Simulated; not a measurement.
These are results of an electronic-structure code, DFT PBE, scalar-relativistic, plane waves, PAW, not measurements. All cells share a 420 eV cutoff and Γ-centred k meshes spaced at most about 0.3 Å⁻¹ (about 0.25 or finer for metals, 2π included). Spin is collinear in cells that carry moments; the others ran without spin or lost their moments.

These are static total energies at zero pressure.

Problem. Order these relaxed structures of HfNbTe4 by energy, lowest first, with the energy over the lowest of them.
A.
(no moments)
```cif
data_structure
_symmetry_space_group_name_H-M 'P-3m1'
_symmetry_Int_Tables_number 164
_cell_length_a 3.8222
_cell_length_b 3.8222
_cell_length_c 14.3161
_cell_angle_alpha 90.000
_cell_angle_beta 90.000
_cell_angle_gamma 120.000
_cell_volume 181.13
loop_
_atom_site_label
_atom_site_type_symbol
_atom_site_symmetry_multiplicity
_atom_site_Wyckoff_symbol
_atom_site_fract_x
_atom_site_fract_y
_atom_site_fract_z
_atom_site_occupancy
Hf1 Hf 1 b 0.00000 0.00000 0.50000 1
Nb1 Nb 1 a 0.00000 0.00000 0.00000 1
Te1 Te 2 d 0.66667 0.33333 0.62866 1
Te2 Te 2 d 0.66667 0.33333 0.12454 1
```

B.
(parallel moments up to 1.4 μB)
```cif
data_structure
_symmetry_space_group_name_H-M 'P4/mmm'
_symmetry_Int_Tables_number 123
_cell_length_a 4.9582
_cell_length_b 4.9582
_cell_length_c 6.9904
_cell_angle_alpha 90.000
_cell_angle_beta 90.000
_cell_angle_gamma 90.000
_cell_volume 171.85
loop_
_atom_site_label
_atom_site_type_symbol
_atom_site_symmetry_multiplicity
_atom_site_Wyckoff_symbol
_atom_site_fract_x
_atom_site_fract_y
_atom_site_fract_z
_atom_site_occupancy
Hf1 Hf 1 b 0.00000 0.00000 0.50000 1
Nb1 Nb 1 c 0.50000 0.50000 0.00000 1
Te1 Te 4 i 0.00000 0.50000 0.24486 1
```

Solution. A (0 meV/atom), B (362 meV/atom). Forms: A P-3m1; B P4/mmm. Counting Te atoms around Hf and Nb (those within 1.25 times the shortest such distance or 1.15 times the sum of covalent radii): A has Hf 6, Nb 6; B has Hf 8, Nb 8. Both come from invented guesses.

Weakly bound directions are ill-defined at this level, which has no dispersion term (P-3m1), and this can change margins and order among such cells. These runs have no spin–orbit coupling, which can matter for Hf and Te. Another magnetic order may lie lower. Cells relaxed within their symmetry can be saddle points. Some structure types and database cells were kept out of the candidates from the start, so a known form may be missing.
